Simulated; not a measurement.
# CsCdF3 (cubic perovskite) under strain

CsCdF3 (cubic perovskite), relaxed with r2SCAN in a plane-wave code. Space group Pm-3m (No. 221), cubic; a = 4.476 Å in the conventional setting, 17.94 Å³ an atom. Around Cs lie 12 F at 3.17 Å; around Cd lie 6 F at 2.24 Å; around F lie 2 Cd at 2.24 Å and 4 Cs at 3.17 Å.

The axes x, y and z are those of this cell:
```
CELL_PARAMETERS angstrom
4.47636 0.00000 0.00000
0.00000 4.47636 0.00000
0.00000 0.00000 4.47636
ATOMIC_POSITIONS crystal
Cs 0.00000 0.00000 0.00000
Cd 0.50000 0.50000 0.50000
F 0.50000 0.50000 0.00000
F 0.50000 0.00000 0.50000
F 0.00000 0.50000 0.50000
```

Unstrained: PBE gives an indirect gap of 3.389 eV, from R to Γ; the least direct gap is 4.525 eV at Γ. With r2SCAN the valence top lies at R and the conduction bottom at Γ, 4.148 eV higher; the smallest vertical gap, at Γ, is 5.359 eV. With HSE06 the valence top lies at R and the conduction bottom at Γ, 5.415 eV higher; the smallest vertical gap, at Γ, is 6.706 eV. Meshes: PBE 6×6×6, r2SCAN 6×6×6, HSE06 4×4×4. Strains are changes of length per length, and xy shears are angles. After each strain the atoms were relaxed again with r2SCAN within the symmetry that the strain leaves, so tilts or polar shifts that break it weren't tested; points keep the names that they have in the unstrained zone. Spin-unpolarised throughout. Whether this structure exists isn't addressed.

Changes of the least gap in eV (an overlap counts as a negative gap):
```csv
strain,volume change (%),space group,PBE,r2SCAN,HSE06,"energy rise, r2SCAN (meV/atom)"
"xy shear, engineering strain (angle) -2.0 %",0.0,Cmmm,-0.001,-0.001,-0.001,0.5
isotropic +1.0 % on every length,+3.0,Pm-3m,-0.062,-0.069,-0.073,3.1
isotropic -1.0 % on every length,-3.0,Pm-3m,+0.061,+0.067,+0.072,3.4
uniaxial -1.0 % along z,-1.0,P4/mmm,-0.003,-0.003,-0.002,0.7
```

Xy shear, engineering strain (angle) -2.0 %. HSE06: the gap goes from 5.415 to 5.414 eV (-0.001 eV). Stress change with r2SCAN, compression positive: xx +0.01, yy +0.01, zz 0.00, xy +0.47 GPa.

Isotropic +1.0 % on every length. HSE06: the gap goes from 5.415 to 5.342 eV (-0.073 eV). Stress change with r2SCAN, compression positive: xx -1.80, yy -1.80, zz -1.80 GPa. For HSE06, dE_g/d ln V = -2.5 eV over this step.

Isotropic -1.0 % on every length. HSE06: the gap goes from 5.415 to 5.487 eV (+0.072 eV). Stress change with r2SCAN, compression positive: xx +2.11, yy +2.11, zz +2.11 GPa. For HSE06, dE_g/d ln V = -2.4 eV over this step.

Uniaxial -1.0 % along z, other directions held. HSE06: the gap goes from 5.415 to 5.413 eV (-0.002 eV). Stress change with r2SCAN, compression positive: xx +0.41, yy +0.41, zz +1.22 GPa.

The runs are scalar-relativistic, without spin-orbit coupling.

The meshes of the hybrids are coarse, so their gaps aren't converged to the digits shown.

Wall time of the runs with 5 atoms in the input: PBE single point (5 runs), 4.9 to 8.4 s each; r2SCAN single point (5 runs), 11 to 23 s each; HSE06 single point (5 runs), 2.3 to 3.4 min each. They ran on 2 threads (processor not recorded). Launch command: `dft run input.yaml --threads 2 --pin off --max-ram 2211MiB --backend cpu --events-out ev --progress --plain --runs-dir out`. This isn't a like-for-like benchmark. The program was a development build.
